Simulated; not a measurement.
Below is a relaxed structure of Sc2GaN3. The cell was found from a proposed guess, not taken from experiment.

Computed with DFT PBE, scalar-relativistic, plane waves, PAW. Cutoff 420 eV, Γ-centred mesh, Gaussian smearing, no spin polarisation.

```
Sc Ga N
1.0
    -1.57776    1.57776    6.63602
     1.57776   -1.57776    6.63602
     1.57776    1.57776   -6.63602
Sc Ga N
2 1 3
Direct
  0.66306 0.66306 0.00000
  0.33694 0.33694 0.00000
  0.00000 0.00000 0.00000
  0.16406 0.16406 0.00000
  0.83594 0.83594 0.00000
  0.50000 0.50000 0.00000
```

Energies over the elements count from the elements' standard structures at the same level (N₂ as a molecule), with no fitted energy shifts.

**Question.** Find its symmetry and describe it.

**Answer.** I4/mmm (No. 139), with Sc and Ga ordered on rock salt sites. Conventional cell: a = 3.156 Å, c = 13.272 Å. Sc has 6 N at 2.16–2.29 Å and 4 Ga at 3.11 Å; Ga is surrounded by 6 N at 2.18–2.23 Å and 8 Sc at 3.11 Å; N on a site of symmetry 4mm has 1 Ga at 2.18 Å and 5 Sc at 2.23–2.29 Å; around N on a site of symmetry 4/mmm lie 2 Sc at 2.16 Å and 4 Ga at 2.23 Å.

**Question.** What is its formation energy per atom?

**Answer.** −1.207 eV/atom.

**Question.** Is it a metal?

**Answer.** No, the gap on the 16×16×16 mesh is 0.48 eV.

The last run used a 16×16×16 mesh for its 6-atom cell and Gaussian smearing of 0.02 eV. Kohn–Sham gaps at this level usually fall short of measured ones. A later test with randomly moved atoms came back to the same energy, though modes that don't fit the test's cell weren't probed. Another cell of the same search, in Cmc2_1, lies 25 meV/atom lower, so this cell isn't the stable form at this level.

Time and hardware: 3 of the runs behind this (PBE cell relaxation; inputs of 6 to 12 atoms) needed 20 s to 17 min of wall time each, on one thread of Arm Neoverse V1. Launch command: `dft run input.yaml --threads 1 --pin off --max-ram 2560MiB --backend cpu --events-out ev --progress --plain --runs-dir out`. The hosts were shared, so the times are rough. The program was a development build.
